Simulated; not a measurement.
**(001) slab of diamond Si, 20.4 Å thick as cut, ended by OH**

PAW, plane waves, no spin–orbit coupling unless named; atoms relaxed with PBEsol, the curve by HSE06. The curve holds the local part of the PAW potentials, so its shape inside matter depends on the files.

```
Si O H
1.0
     5.43279    5.43279    0.00000
    -5.43279    5.43279    0.00000
     0.00000    0.00000   35.87296
Si O H
64 8 8
Direct
  0.99741 0.90751 0.22053
  0.99986 0.00553 0.36755
  0.99989 0.99880 0.51956
  0.99974 0.00063 0.66791
  0.50204 0.59205 0.22054
  0.49976 0.49442 0.36779
  0.49982 0.50147 0.51844
  0.50005 0.49993 0.67258
  0.24785 0.98906 0.25423
  0.24990 0.00368 0.40532
  0.24987 0.99931 0.55762
  0.24993 0.00056 0.70492
  0.75156 0.51074 0.25413
  0.74972 0.49636 0.40570
  0.74988 0.50112 0.55604
  0.74995 0.50013 0.71119
  0.00225 0.59204 0.22054
  0.99961 0.49442 0.36779
  0.99993 0.50148 0.51844
  0.99981 0.49991 0.67258
  0.49699 0.90750 0.22056
  0.49996 0.00553 0.36754
  0.49981 0.99880 0.51956
  0.50010 0.00064 0.66791
  0.25156 0.51073 0.25419
  0.24972 0.49639 0.40567
  0.24989 0.50111 0.55608
  0.24993 0.50012 0.71110
  0.74790 0.98919 0.25410
  0.74989 0.00369 0.40534
  0.74987 0.99932 0.55759
  0.74993 0.00058 0.70507
  0.24980 0.74976 0.29519
  0.24982 0.75092 0.44255
  0.24978 0.74660 0.59487
  0.25196 0.76120 0.74588
  0.74981 0.25005 0.28897
  0.74979 0.24916 0.44413
  0.75002 0.25389 0.59444
  0.74807 0.23957 0.74613
  0.99975 0.25021 0.32757
  0.99984 0.24882 0.48175
  0.99996 0.25582 0.63233
  0.99769 0.15799 0.77969
  0.49991 0.74970 0.33223
  0.49981 0.75141 0.48060
  0.49984 0.74472 0.63263
  0.50233 0.84253 0.77962
  0.24980 0.25006 0.28903
  0.24978 0.24919 0.44410
  0.25003 0.25384 0.59449
  0.24804 0.23946 0.74598
  0.74980 0.74991 0.29510
  0.74982 0.75091 0.44257
  0.74977 0.74658 0.59483
  0.75193 0.76112 0.74604
  0.99971 0.74970 0.33223
  0.99988 0.75141 0.48061
  0.99967 0.74470 0.63263
  0.00285 0.84253 0.77960
  0.49989 0.25021 0.32757
  0.49974 0.24881 0.48174
  0.50016 0.25582 0.63234
  0.49724 0.15799 0.77968
  0.98442 0.98535 0.17698
  0.51545 0.51458 0.17695
  0.01653 0.51442 0.17698
  0.48233 0.98539 0.17702
  0.98519 0.23566 0.82327
  0.51487 0.76424 0.82314
  0.01752 0.76416 0.82310
  0.48272 0.23579 0.82323
  0.09549 0.99503 0.16409
  0.40439 0.50263 0.16414
  0.90577 0.50243 0.16405
  0.59266 0.99419 0.16382
  0.09647 0.24718 0.83597
  0.40376 0.75365 0.83596
  0.90732 0.75446 0.83630
  0.59317 0.24652 0.83627
```

Planar mean of the electrostatic potential energy along the normal, from the vacuum level:

```json
{"z (Å)": "0.00", "v (eV)": "0.00"}
{"z (Å)": "0.30", "v (eV)": "0.00"}
{"z (Å)": "0.75", "v (eV)": "0.00"}
{"z (Å)": "1.05", "v (eV)": "0.00"}
{"z (Å)": "1.35", "v (eV)": "0.00"}
{"z (Å)": "1.64", "v (eV)": "0.00"}
{"z (Å)": "2.09", "v (eV)": "0.00"}
{"z (Å)": "2.39", "v (eV)": "0.00"}
{"z (Å)": "2.69", "v (eV)": "0.00"}
{"z (Å)": "2.99", "v (eV)": "0.00"}
{"z (Å)": "3.44", "v (eV)": "0.00"}
{"z (Å)": "3.74", "v (eV)": "0.00"}
{"z (Å)": "4.04", "v (eV)": "0.00"}
{"z (Å)": "4.33", "v (eV)": "-0.01"}
{"z (Å)": "4.78", "v (eV)": "-0.06"}
{"z (Å)": "5.08", "v (eV)": "-0.17"}
{"z (Å)": "5.38", "v (eV)": "-0.52"}
{"z (Å)": "5.68", "v (eV)": "-1.94"}
{"z (Å)": "6.13", "v (eV)": "-4.81"}
{"z (Å)": "6.43", "v (eV)": "-4.76"}
{"z (Å)": "6.73", "v (eV)": "-3.68"}
{"z (Å)": "7.03", "v (eV)": "-2.90"}
{"z (Å)": "7.47", "v (eV)": "-7.18"}
{"z (Å)": "7.77", "v (eV)": "-9.79"}
{"z (Å)": "8.07", "v (eV)": "-10.26"}
{"z (Å)": "8.37", "v (eV)": "-9.43"}
{"z (Å)": "8.82", "v (eV)": "-10.08"}
{"z (Å)": "9.12", "v (eV)": "-10.66"}
{"z (Å)": "9.42", "v (eV)": "-9.64"}
{"z (Å)": "9.72", "v (eV)": "-8.10"}
{"z (Å)": "10.16", "v (eV)": "-9.25"}
{"z (Å)": "10.46", "v (eV)": "-10.15"}
{"z (Å)": "10.76", "v (eV)": "-9.41"}
{"z (Å)": "11.06", "v (eV)": "-8.05"}
{"z (Å)": "11.51", "v (eV)": "-9.28"}
{"z (Å)": "11.81", "v (eV)": "-10.24"}
{"z (Å)": "12.11", "v (eV)": "-9.51"}
{"z (Å)": "12.41", "v (eV)": "-8.02"}
{"z (Å)": "12.85", "v (eV)": "-9.29"}
{"z (Å)": "13.15", "v (eV)": "-10.34"}
{"z (Å)": "13.45", "v (eV)": "-9.63"}
{"z (Å)": "13.75", "v (eV)": "-8.03"}
{"z (Å)": "14.20", "v (eV)": "-9.17"}
{"z (Å)": "14.50", "v (eV)": "-10.30"}
{"z (Å)": "14.80", "v (eV)": "-9.69"}
{"z (Å)": "15.10", "v (eV)": "-8.08"}
{"z (Å)": "15.54", "v (eV)": "-9.10"}
{"z (Å)": "15.84", "v (eV)": "-10.28"}
{"z (Å)": "16.14", "v (eV)": "-9.73"}
{"z (Å)": "16.44", "v (eV)": "-8.13"}
{"z (Å)": "16.89", "v (eV)": "-9.04"}
{"z (Å)": "17.19", "v (eV)": "-10.27"}
{"z (Å)": "17.49", "v (eV)": "-9.79"}
{"z (Å)": "17.79", "v (eV)": "-8.18"}
{"z (Å)": "18.24", "v (eV)": "-8.97"}
{"z (Å)": "18.53", "v (eV)": "-10.25"}
{"z (Å)": "18.83", "v (eV)": "-9.84"}
{"z (Å)": "19.28", "v (eV)": "-7.81"}
{"z (Å)": "19.58", "v (eV)": "-8.90"}
{"z (Å)": "19.88", "v (eV)": "-10.22"}
{"z (Å)": "20.18", "v (eV)": "-9.88"}
{"z (Å)": "20.63", "v (eV)": "-7.82"}
{"z (Å)": "20.93", "v (eV)": "-8.84"}
{"z (Å)": "21.22", "v (eV)": "-10.20"}
{"z (Å)": "21.52", "v (eV)": "-9.94"}
{"z (Å)": "21.97", "v (eV)": "-7.83"}
{"z (Å)": "22.27", "v (eV)": "-8.77"}
{"z (Å)": "22.57", "v (eV)": "-10.19"}
{"z (Å)": "22.87", "v (eV)": "-10.02"}
{"z (Å)": "23.32", "v (eV)": "-7.94"}
{"z (Å)": "23.62", "v (eV)": "-8.68"}
{"z (Å)": "23.92", "v (eV)": "-10.06"}
{"z (Å)": "24.21", "v (eV)": "-9.96"}
{"z (Å)": "24.66", "v (eV)": "-8.01"}
{"z (Å)": "24.96", "v (eV)": "-8.62"}
{"z (Å)": "25.26", "v (eV)": "-9.96"}
{"z (Å)": "25.56", "v (eV)": "-9.89"}
{"z (Å)": "26.01", "v (eV)": "-7.95"}
{"z (Å)": "26.31", "v (eV)": "-8.74"}
{"z (Å)": "26.61", "v (eV)": "-10.31"}
{"z (Å)": "26.90", "v (eV)": "-10.55"}
{"z (Å)": "27.35", "v (eV)": "-9.30"}
{"z (Å)": "27.65", "v (eV)": "-9.83"}
{"z (Å)": "27.95", "v (eV)": "-10.30"}
{"z (Å)": "28.25", "v (eV)": "-8.78"}
{"z (Å)": "28.70", "v (eV)": "-3.86"}
{"z (Å)": "29.00", "v (eV)": "-3.07"}
{"z (Å)": "29.30", "v (eV)": "-4.30"}
{"z (Å)": "29.60", "v (eV)": "-4.88"}
{"z (Å)": "30.04", "v (eV)": "-3.42"}
{"z (Å)": "30.34", "v (eV)": "-0.99"}
{"z (Å)": "30.64", "v (eV)": "-0.31"}
{"z (Å)": "30.94", "v (eV)": "-0.10"}
{"z (Å)": "31.39", "v (eV)": "-0.02"}
{"z (Å)": "31.69", "v (eV)": "-0.01"}
{"z (Å)": "31.99", "v (eV)": "0.00"}
{"z (Å)": "32.29", "v (eV)": "0.00"}
{"z (Å)": "32.73", "v (eV)": "0.00"}
{"z (Å)": "33.03", "v (eV)": "0.00"}
{"z (Å)": "33.33", "v (eV)": "0.00"}
{"z (Å)": "33.63", "v (eV)": "0.00"}
{"z (Å)": "34.08", "v (eV)": "0.00"}
{"z (Å)": "34.38", "v (eV)": "0.00"}
{"z (Å)": "34.68", "v (eV)": "0.00"}
{"z (Å)": "34.98", "v (eV)": "0.00"}
{"z (Å)": "35.42", "v (eV)": "0.00"}
{"z (Å)": "35.72", "v (eV)": "0.00"}
```

**Question.** How far below the vacuum level do the top filled and the lowest empty level lie, by each functional?

**Answer.** PBEsol: 4.31 and 3.72 eV (gap 0.59 eV, a 3×3×1 mesh); HSE06: 4.79 and 3.49 eV (gap 1.30 eV, a 2×2×1 mesh). Either level can be a surface state and not a band edge of the crystal.

Cost: 4 timed runs behind this (inputs of 2 to 80 atoms) needed 2.1 s to 3 min of wall time each, on one NVIDIA GB300 GPU, with 8 threads of Arm Neoverse V2. For example: PBEsol single point (2 atoms), 2.1 s; HSE06 single point (2 runs, 2 to 80 atoms), 54 s to 1.8 min each. Launch command of the longest: `dft run in.yaml --threads 8 --pin off --max-ram 76000MiB --runs-dir r --events-out ev --progress --plain --backend cuda --devices 0,`. The times give a sense of scale, and aren't a controlled comparison. The hosts were shared with other jobs. The program was a development build.
